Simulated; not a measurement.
An input:

```yaml
crystal:
  lattice:
    - [0.0, 1.7610717777, 1.7610717777]
    - [1.7610717777, 0.0, 1.7610717777]
    - [1.7610717777, 1.7610717777, 0.0]
  atoms:
    - { symbol: Co, position: [0.0, 0.0, 0.0], spin: 1.717, spin_axis: [0, 0, 1] }
hamiltonian:
  xc: pbe
  pseudopotentials:
    kind: paw_fr
    paw:
      Co: "pseudopotentials/Co.paw"
basis:
  ecutwfc: 420
  fft_grid_basis: typed
kpoints:
  mp_grid: { grid: [15, 15, 15], shift: [0, 0, 0] }
magnetization:
  noncollinear: true
  spin_orbit: true
scf:
  occupations: { method: fermi_dirac, width: 0.05 }
```

and its output:

```
Engine: dft, x86_64-unknown-linux-gnu
Pseudopotentials: kind: paw_fr
Pseudopotential: Co, paw_fr, valence charge 17, recommended cutoff 420 eV (normal) 
Functional definition: PBE
  parameter kappa = 0.804
  parameter beta = 0.06672455060314922
  exchange = pbe_x(kappa = kappa, mu = beta*pi^2/3)
  correlation = pbe_c(beta = beta)
Crystal: 1 atoms, lattice volume = 10.923 Å³
Basis set: ecut = 420 eV, 181 PW (Γ)
Bands: 26, of which v1, the nominal top of the filled ones, is band 17 counted from 1 (16 counted from 0)
Symmetry: 8 space group operations + 8 with time reversal
Magnetic group: BNS 139.537 (UNI 1197), of the structure as read, at distance tolerance 2.2e-5 Å
k-points: 288 of 3375 (time reversal used)
Projection manifold: j_resolved (fully-relativistic pseudo-atomic orbitals)
Non-local potential: Co, projectors of the file, l = 0: 3, l = 1: 4, l = 2: 6, l = 3: 2
PAW form: soft (Blöchl's): semilocal exchange-correlation on the pseudo side does not see the compensation charge
PAW one-centre angular grid: Co, 590 points (default); XC on 64 Gauss nodes
Initial density: superposition of atomic densities (chi_scale 0.1, normalization cell)
Starting moments: Σ|m| = 1.717 μB on 1 of 1 site
Initial wavefunctions: pseudopotential atomic-orbital guess
Functional: x = pbe(κ = 0.804, μ = 0.2195149727645171), c = pbe(β = 0.06672455060314922)
iter 1 solved again at ethr=6.86e-4 eV; its pass at ethr=3.10e-3 eV (dr2=1.17e-1 eV) is discarded
SCF iter   1: F=—  HF=-5126.325666 eV  |F-HF|=—  |Δ(HF+E_count)|=         —  Δρ=7.45e-2  dr2=1.19e-1  dr2_m=1.39e-1  ethr=6.86e-4  |M|=1.64e0 ∫|m|=1.67e0 μB  |m|>n=0.0e0 m-floor=0.0e0 τ_xc=0.0e0 mc-row=0.0e0  β_m=1.00  ⟨swp⟩=1.6  Hψ=46131  notcnv=0
SCF iter   2: F=—  HF=-5126.318767 eV  |F-HF|=—  |Δ(HF+E_count)|=   6.90e-3  Δρ=1.87e-2  dr2=4.23e-3  dr2_m=8.80e-3  ethr=6.86e-4  |M|=1.62e0 ∫|m|=1.72e0 μB  |m|>n=0.0e0 m-floor=0.0e0 τ_xc=2.0e-4 mc-row=0.0e0  β_m=1.00  ⟨swp⟩=2.5  Hψ=13806  notcnv=0  defer=16
SCF iter   3: F=—  HF=-5126.340660 eV  |F-HF|=—  |Δ(HF+E_count)|=   2.19e-2  Δρ=8.48e-3  dr2=2.62e-3  dr2_m=1.80e-3  ethr=2.49e-5  |M|=1.63e0 ∫|m|=1.75e0 μB  |m|>n=0.0e0 m-floor=0.0e0 τ_xc=3.2e-4 mc-row=0.0e0  β_m=1.00  ⟨swp⟩=2.0  Hψ=14192  notcnv=0  defer=364
SCF iter   4: F=—  HF=-5126.359033 eV  |F-HF|=—  |Δ(HF+E_count)|=   1.84e-2  Δρ=3.99e-3  dr2=9.74e-4  dr2_m=3.01e-4  ethr=1.54e-5  |M|=1.63e0 ∫|m|=1.77e0 μB  |m|>n=0.0e0 m-floor=0.0e0 τ_xc=4.1e-4 mc-row=0.0e0  β_m=1.00  ⟨swp⟩=2.0  Hψ=13959  notcnv=0  defer=399
SCF iter   5: F=—  HF=-5126.373522 eV  |F-HF|=—  |Δ(HF+E_count)|=   1.45e-2  Δρ=3.31e-3  dr2=2.24e-4  dr2_m=2.78e-4  ethr=5.73e-6  |M|=1.64e0 ∫|m|=1.78e0 μB  |m|>n=0.0e0 m-floor=0.0e0 τ_xc=4.8e-4 mc-row=0.0e0  β_m=1.00  ⟨swp⟩=2.1  Hψ=11740  notcnv=0  defer=399
SCF iter   6: F=—  HF=-5126.381467 eV  |F-HF|=—  |Δ(HF+E_count)|=   7.94e-3  Δρ=2.36e-3  dr2=1.98e-5  dr2_m=1.42e-4  ethr=1.32e-6  |M|=1.64e0 ∫|m|=1.78e0 μB  |m|>n=0.0e0 m-floor=0.0e0 τ_xc=5.4e-4 mc-row=0.0e0  β_m=1.00  ⟨swp⟩=2.0  Hψ=11420  notcnv=0  defer=399
SCF iter   7: F=—  HF=-5126.386072 eV  |F-HF|=—  |Δ(HF+E_count)|=   4.60e-3  Δρ=1.74e-3  dr2=9.86e-6  dr2_m=7.72e-5  ethr=1.16e-7  |M|=1.65e0 ∫|m|=1.79e0 μB  |m|>n=0.0e0 m-floor=0.0e0 τ_xc=5.8e-4 mc-row=0.0e0  β_m=0.30  ⟨swp⟩=2.0  Hψ=11809  notcnv=0  defer=399
Mixer restart at iter 7: flushing history
spin-set hold released at iteration 7 (site moments contracting): the magnetisation degrees of freedom join the quasi-Newton model from the next iteration; the mixer history was flushed
SCF iter   8: F=—  HF=-5126.389021 eV  |F-HF|=—  |Δ(HF+E_count)|=   2.95e-3  Δρ=2.38e-3  dr2=9.69e-6  dr2_m=1.42e-4  ethr=5.80e-8  |M|=1.65e0 ∫|m|=1.79e0 μB  |m|>n=0.0e0 m-floor=0.0e0 τ_xc=6.1e-4 mc-row=0.0e0  β_m=0.65  ⟨swp⟩=2.0  Hψ=11799  notcnv=0  defer=400
SCF iter   9: F=—  HF=-5126.392253 eV  |F-HF|=—  |Δ(HF+E_count)|=   3.23e-3  Δρ=1.92e-3  dr2=5.99e-6  dr2_m=9.21e-5  ethr=5.70e-8  |M|=1.66e0 ∫|m|=1.81e0 μB  |m|>n=0.0e0 m-floor=0.0e0 τ_xc=7.3e-4 mc-row=0.0e0  β_m=0.82  ⟨swp⟩=3.0  Hψ=15248  notcnv=0  defer=402
SCF iter  10: F=—  HF=-5126.392311 eV  |F-HF|=—  |Δ(HF+E_count)|=   5.80e-5  Δρ=1.08e-3  dr2=6.72e-5  dr2_m=5.94e-7  ethr=3.52e-8  |M|=1.66e0 ∫|m|=1.81e0 μB  |m|>n=0.0e0 m-floor=0.0e0 τ_xc=7.8e-4 mc-row=0.0e0  β_m=0.57  ⟨swp⟩=2.1  Hψ=12054  notcnv=0  defer=415
SCF iter  11: F=—  HF=-5126.392297 eV  |F-HF|=—  |Δ(HF+E_count)|=   1.36e-5  Δρ=3.55e-4  dr2=6.91e-6  dr2_m=1.20e-6  ethr=3.52e-8  |M|=1.66e0 ∫|m|=1.81e0 μB  |m|>n=0.0e0 m-floor=0.0e0 τ_xc=7.8e-4 mc-row=0.0e0  β_m=0.48  ⟨swp⟩=2.0  Hψ=11865  notcnv=0  defer=415
SCF iter  12: F=—  HF=-5126.392297 eV  |F-HF|=—  |Δ(HF+E_count)|=   4.38e-7  Δρ=8.48e-5  dr2=3.04e-7  dr2_m=1.61e-7  ethr=3.52e-8  |M|=1.66e0 ∫|m|=1.81e0 μB  |m|>n=0.0e0 m-floor=0.0e0 τ_xc=7.8e-4 mc-row=0.0e0  β_m=0.74  ⟨swp⟩=2.2  Hψ=9487  notcnv=0  defer=420
SCF iter  13: F=-5126.392297 eV  HF=-5126.392297 eV  |F-HF|=6.79e-9  |Δ(HF+E_count)|=   3.44e-7  Δρ=1.36e-5  dr2=4.31e-9  dr2_m=4.70e-9  ethr=5.88e-10  |M|=1.66e0 ∫|m|=1.81e0 μB  |m|>n=0.0e0 m-floor=0.0e0 τ_xc=7.9e-4 mc-row=0.0e0  ⟨swp⟩=2.9  Hψ=14365  notcnv=0
SCF 1 converged in 13 iterations: F = -5126.392297 eV  dr2 = 4.31e-9
SCF converged after 13 iterations
Magnetization: |M| = 1.6609 μB,  M = (+0.0000, -0.0000, +1.6609) μB
Absolute magnetization: 1.8101 μB (∫|m|, with the PAW one-centre terms)
  site 0: m = (-0.0000, -0.0000, +1.7293) μB, |m| = 1.7293 μB  (R = 1.03 Å)
Free energy (F): -5126.392297 eV
Harris-Foulkes:  -5126.392297 eV  (|F-HF|=6.79e-9)
Internal energy: -5126.382566 eV  (E = F + TS)
E sigma→0 (E₀):  -5126.387432 eV
Entropy (-TS):   -0.009730 eV (-9.730 meV/atom)
Fermi energy:    18.659027 eV
--- Per-component energies (eV) ---
  E_band       = -246.585633
  E_kinetic    = 453.344911
  E_local      = -2841.440844  (includes V_loc(G=0)·N_el)
  E_nonlocal   = 453.988777
  E_hartree    = 1190.473693
  E_xc         = -158.947241
  E_vxc        = -205.106166  (∫ρ·V_xc dr)
  E_paw        = -1515.239420  (= ΣΔE_a)
  E_vpaw       = -488.323414  (= ΣTr[D̂ρ^β])
  E_aug_tail   = 0.000108  (compensation charges beyond the density's cutoff)
  E_ewald      = -2708.562550
  E_smearing   = -0.009730  (= −TS)
  E_closure    = 0.000000  (closes the sum)
  Σ components = -5126.392297   (vs F -5126.392297, Δ=0.00e0)
```

Launched by

```sh
dft run input.yaml --threads 1 --pin off --max-ram 3584MiB --backend cpu --events-out ev --progress --plain --runs-dir out
```

On 1 thread of Intel(R) Xeon(R) Platinum 8259CL CPU @ 2.50GHz (Skylake/Cascade Lake) (shared host) this took about 45 s of wall time and 38 s of CPU time.
